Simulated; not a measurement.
Tl3Zn on several prototypes, a ranking of structure types by relaxed energy

Program: the Python package of the program (0.2.0).

`tl3zn_prototypes.py`
```python
"""Structural preference of Tl3Zn among simple prototypes."""

import warnings

import dft as az
import numpy as np
import spglib
from tabulate import tabulate


def cu3au(A, B, a):
    return (
        az.Lattice.cubic(a)
        .space_group(221)
        .atom(A, [0, 0, 0])
        .atom(B, [0, 0.5, 0.5])
    )


def reo3(first, second, a):
    return (
        az.Lattice.cubic(a)
        .space_group(221)
        .atom(first, [0, 0, 0])
        .atom(second, [0.5, 0, 0])
    )


def fe3al(first, second, a):
    return (
        az.Lattice.fcc(a)
        .space_group(225)
        .atom(first, [0, 0, 0])
        .atom(second, [0.5, 0.5, 0.5])
        .atom(second, [0.25, 0.25, 0.25])
        .primitive()
    )


def solve(name, crystal):
    calc = (
        crystal.calculation()
        .scf(tolerance=1e-08, extra_bands=8, lower_state_search="standard", self_checks="high")
        .functional("r2scan")
        .basis(620)
        .kpoints(spacing=0.39)
        .occupations("fermi_dirac", width=0.05)
        .stress()
        .band_table()
    )
    calc = calc.relax(force_tolerance=0.02, max_steps=60, cell=True)
    return calc.run()


def volume_per_atom(outcome):
    return abs(np.linalg.det(outcome.lattice.cell_ang)) / len(outcome.lattice.sites)


def space_group(outcome):
    sites = outcome.report["lattice"]["sites"]
    kinds = sorted({site["symbol"] for site in sites})
    cell = (outcome.lattice.cell_ang, [site["position_frac"] for site in sites], [kinds.index(site["symbol"]) for site in sites])
    return spglib.get_spacegroup(cell, symprec=0.01)


def main() -> None:
    # a is a first guess in angstrom
    warnings.simplefilter("ignore")

    phases = {}
    phases["Cu3Au"] = cu3au("Zn", "Tl", 4.83)
    phases["ReO3"] = reo3("Zn", "Tl", 5.27)
    phases["Fe3Al"] = fe3al("Zn", "Tl", 7.66)

    done = {}
    for name, crystal in phases.items():
        try:
            done[name] = solve(name, crystal)
        except az.NonConvergedError as error:
            print(name, "did not converge:", str(error)[:120])

    energy = {name: o.report["energy_sigma0_ev"] / len(o.lattice.sites) for name, o in done.items()}
    lowest = min(energy.values())
    rows = [(name, len(o.lattice.sites), 1000 * (energy[name] - lowest), volume_per_atom(o), space_group(o)) for name, o in done.items()]
    rows.sort(key=lambda row: row[2])
    print(tabulate(rows, headers=["phase", "atoms", "dE (meV/atom)", "V (A^3/atom)", "space group"], floatfmt=".4f", tablefmt="rst"))
    print("lowest in energy:", rows[0][0])


if __name__ == "__main__":
    main()
```

```console
$ python tl3zn_prototypes.py
=======  =======  ===============  ==============  =============
phase      atoms    dE (meV/atom)    V (A^3/atom)  space group
=======  =======  ===============  ==============  =============
Cu3Au          4           0.0000         26.6748  Pm-3m (221)
Fe3Al          4         108.4828         26.9366  Fm-3m (225)
ReO3           4         206.1455         38.4338  Pm-3m (221)
=======  =======  ===============  ==============  =============
lowest in energy: Cu3Au
```

Reading the output:
- The settings weren't tested for convergence.
- For the metals among these phases the mesh is modest: differences between phases can be off by up to 40 meV an atom.
- The program warned that this SCF threshold is loose for forces or stresses.
- Spin-orbit coupling, which matters for elements this heavy, is left out.
- The cells are built on prototypes, so most aren't the phase found in nature. Rows bear the name of their start, and a relaxation keeps or raises the symmetry. Differences under about 40 meV an atom lie within the error of mesh and functional.
- The script silences warnings, which a real study should read.
- Run time: 2.1 min on 1 thread of Arm Neoverse V2, with other jobs on the host, peak memory 0.95 GiB.
